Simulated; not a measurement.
**A strain series on BaF2 (fluorite): uniaxial along x, other directions held**

BaF2 (fluorite), relaxed with r2SCAN in a plane-wave code, then strained (uniaxial along x, other directions held; changes of length per length, axes as in the cell below) with the atoms relaxed again within the symmetry that is left. It is cubic, Fm-3m (No. 225); a = 6.194 Å in the conventional setting, 19.81 Å³ an atom. Around Ba lie 8 F at 2.68 Å; around F lie 4 Ba at 2.68 Å. (Simulation; spin polarisation is off.)

```
CELL_PARAMETERS angstrom
0.00000 3.09716 3.09716
3.09716 0.00000 3.09716
3.09716 3.09716 0.00000
ATOMIC_POSITIONS crystal
Ba 0.00000 0.00000 0.00000
F 0.25000 0.25000 0.25000
F 0.75000 0.75000 0.75000
```

Gaps are the least over each mesh (PBE 8×8×8, r2SCAN 8×8×8, HSE06 6×6×6 when unstrained) and the special points, which keep their unstrained names; stress is the change from the unstrained cell, compression positive.

```tsv
strain (%)	gap, PBE (eV)	gap, r2SCAN (eV)	gap, HSE06 (eV)	edges, HSE06	stress along the strain, r2SCAN (GPa)	energy rise, r2SCAN (meV/atom)
-3.0	6.933	7.500	8.867	Γ–K (0.58) → Γ	+2.95	5.4
-1.0	6.874	7.445	8.802	Γ–K (0.61) → Γ	+0.95	0.6
0.0	6.840	7.412	8.765	Γ–K (0.61) → Γ	0.00	0.0
+4.59	6.582	7.162	8.503	(0.240, 0.062, -0.177) → Γ	-4.07	11.7
```

Between zero and the nearest strains the slope of the HSE06 gap against strain is -0.037 eV per percent for negative and -0.057 for positive strain.

The runs are scalar-relativistic, without spin-orbit coupling.

Where an edge lies off the special points, it is a point of the mesh or the k point where a search put PBE's edge or least direct gap, reused for the other functionals, whose own edges may lie a little apart.

Coordinates of k points refer to the reciprocal vectors of the primitive cell of the runs.

The meshes of the hybrids are coarse, so their gaps aren't converged to the digits shown.

Wall time of the runs with 3 atoms in the input: PBE single point (4 runs), 1.1 to 2.1 s each; r2SCAN single point (4 runs), 2.9 to 4.6 s each; HSE06 single point (4 runs), 38 s to 2.1 min each. They ran on 4 threads of various AMD EPYC and Arm Neoverse processors. Launch command of the longest: `dft run input.yaml --threads 4 --pin off --max-ram 4608MiB --backend cpu --events-out ev --progress --plain --runs-dir out`. Each time covers all that its run computed. The hosts were shared, so the times are rough. The program was a development build.
